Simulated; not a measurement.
BeS (honeycomb monolayer) at its r2SCAN geometry, run at 4 levels of theory. These are computed values for a spin-unpolarised cell that may be hypothetical; none is a measurement.

The LDA input:
```yaml
crystal:
  lattice:
    - [3.4487429761, 0.0, 0.0]
    - [-1.724371488, 2.9866990284, 0.0]
    - [0.0, 0.0, 24.6]
  atoms:
    - { symbol: Be, position: [0.3333333333, 0.6666666667, 0.3333333333] }
    - { symbol: S, position: [0.6666666667, 0.3333333333, 0.3333333333] }
  periodic: [true, true, false]
kpoints:
  mp_grid: { grid: [12, 12, 1] }
  band_path:
    path:
      - [0.0, 0.0, 0.0]
      - [0.5, 0.0, 0.0]
      - [0.3333333333, 0.3333333333, 0.0]
      - [0.0, 0.5, 0.0]
    npoints: 1
hamiltonian:
  xc: lda
scf:
  occupations: { method: fixed }
  n_extra_bands: 4
output:
  forces: true
  stress: true
  eigenvalues: true
```

Main results, then, where recorded, the levels near the gap in eV from the Fermi energy (columns number the bands from 0), one row a point of the path (Γ, M, K, M):
```
Crystal: 2 atoms, lattice volume = 253.389 Å³
Symmetry: 12 space group operations
Space group: P-6m2 (ITA 187)
```
```
Basis set: ecut = 420 eV, 4919 PW (Γ)
k-points: 19 of 144 (time reversal used)
SCF converged after 6 iterations
Free energy (F): -959.335273 eV
Fermi energy:    -6.624411 eV
--- 2D stress c σ (N/m, compression-positive) ---
       -1.269244       0.000000       0.000000
        0.000000      -1.269244       0.000000
        0.000000       0.000000       0.000000
  P = ½ c Tr σ = -1.2692 N/m
```
```tsv
band_1	band_2	band_3	band_4	band_5	band_6
-2.125	-0.561	-0.561	4.925	6.357	6.455
-4.533	-1.984	-0.310	4.293	5.320	9.192
-3.911	-3.680	0.000	4.430	7.896	9.341
-4.533	-1.984	-0.310	4.293	5.320	9.192
```

With LDA the valence top lies at K and the conduction bottom at M, 4.29 eV higher; the smallest vertical gap, at K, is 4.43 eV.

r2SCAN. Against the first input these blocks differ (the band path and keys that only write files left aside):
```yaml
hamiltonian:
  xc: r2scan
```

```
Basis set: ecut = 500 eV, 6461 PW (Γ)
k-points: 19 of 144 (time reversal used)
SCF converged after 6 iterations
Free energy (F): -1001.113083 eV
Fermi energy:    -6.689365 eV
--- 2D stress c σ (N/m, compression-positive) ---
        0.000539       0.000000       0.000000
        0.000000       0.000539       0.000000
        0.000000       0.000000       0.000000
  P = ½ c Tr σ = 0.0005 N/m
```
```tsv
band_1	band_2	band_3	band_4	band_5	band_6
-2.097	-0.538	-0.538	5.689	6.737	7.107
-4.639	-1.990	-0.299	5.061	6.064	9.930
-3.929	-3.797	0.000	5.248	8.654	10.246
-4.639	-1.990	-0.299	5.061	6.064	9.930
```

The r2SCAN gap is indirect, 5.06 eV (K to M), below the direct gap of 5.25 eV at K. The mean stress is close to zero (0.00 N/m).

**Question.** In the first input these blocks are replaced (the band path and keys that only write files left aside):
```yaml
kpoints:
  mp_grid: { grid: [6, 6, 1] }
hamiltonian:
  xc: r2scanh
```
What comes out?

**Answer.**
```
Basis set: ecut = 500 eV, 6461 PW (Γ)
k-points: 7 of 36 (time reversal used)
Exchange kernel: α = 0.1000, full range, Wigner–Seitz truncation, v(0) = 14938.0218 eV·Å³, q-mesh 6×6×1
hybrid outer 1: dexx = +7.289e-5 eV, tail = 1.51e-7 eV
hybrid outer 2: dexx = +3.964e-9 eV, tail = 5.54e-9 eV, Δε = 1.81e-4 eV
hybrid SCF converged: 2 outer / 7 inner (+3 warm-up)
Free energy (F): -1001.046453 eV
Fermi energy:    -7.087693 eV
--- 2D stress c σ (N/m, compression-positive) ---
       -0.102535       0.000000       0.000000
        0.000000      -0.102535       0.000000
        0.000000       0.000000       0.000000
  P = ½ c Tr σ = -0.1025 N/m
```
```tsv
band_1	band_2	band_3	band_4	band_5	band_6
-2.178	-0.538	-0.538	6.230	7.169	7.531
-4.797	-2.041	-0.310	5.711	6.747	10.499
-4.047	-3.928	0.000	5.918	9.295	10.961
-4.797	-2.041	-0.310	5.711	6.747	10.499
```
With r2SCANh the valence top lies at K and the conduction bottom at M, 5.71 eV higher; the smallest vertical gap, at K, is 5.92 eV. The mean stress, -0.1 N/m, is small, and the program warns that its thresholds are loose for a hybrid's stress.

**Question.** Another run on the same cell gave
```
Basis set: ecut = 420 eV, 4919 PW (Γ)
k-points: 7 of 36 (time reversal used)
hybrid outer 1: dexx = +1.889e-3 eV, tail = 3.65e-6 eV
hybrid outer 2: dexx = +2.300e-8 eV, tail = 5.60e-9 eV, Δε = 2.58e-3 eV
hybrid SCF converged: 2 outer / 8 inner (+2 warm-up)
Free energy (F): -997.328836 eV
Fermi energy:    -7.130339 eV
--- 2D stress c σ (N/m, compression-positive) ---
       -0.230623       0.000000       0.000000
        0.000000      -0.230623       0.000000
        0.000000       0.000000       0.000000
  P = ½ c Tr σ = -0.2306 N/m
```
```tsv
band_1	band_2	band_3	band_4	band_5	band_6
-2.236	-0.563	-0.563	5.955	6.973	7.502
-4.920	-2.097	-0.319	5.596	6.657	10.192
-4.135	-4.039	0.000	5.787	9.179	10.781
-4.920	-2.097	-0.319	5.596	6.657	10.192
```
Which level of theory and mesh gave it?

**Answer.** It is HSE06, judged by the exchange loop and the size of the gap (a near hybrid could fit too), on 6×6×1; the blocks that differ from the first input, but for the band path:
```yaml
kpoints:
  mp_grid: { grid: [6, 6, 1] }
hamiltonian:
  xc: hse06
```
The HSE06 gap is indirect, 5.60 eV (K to M), below the direct gap of 5.79 eV at K. The mean stress, -0.2 N/m, is small, and the program warns that its thresholds are loose for a hybrid's stress.

Small level splittings and stresses of the hybrids carry the error of their coarser meshes.

Totals of different functionals can't be compared.

The meshes of the hybrids are coarse, so their gaps aren't converged to the digits shown.

Run times: 7 timed runs behind this (inputs of 2 atoms) needed 2.2 to 54 s of wall time each (median 17 s), on 2 threads of AMD EPYC 7R13 (Zen 3), plus one NVIDIA H100 GPU for 4 of the runs. Of these: LDA single point, 2.2 s on 2 threads; r2SCAN single point, 5.5 s on 2 threads; r2SCAN relaxation, 17 s on one NVIDIA H100 GPU, with 2 threads; HSE06 single point, 46 s on one NVIDIA H100 GPU, with 2 threads; r2SCANh single point, 54 s on one NVIDIA H100 GPU, with 2 threads. This isn't a like-for-like benchmark. The hosts were shared, and the program was a development build.
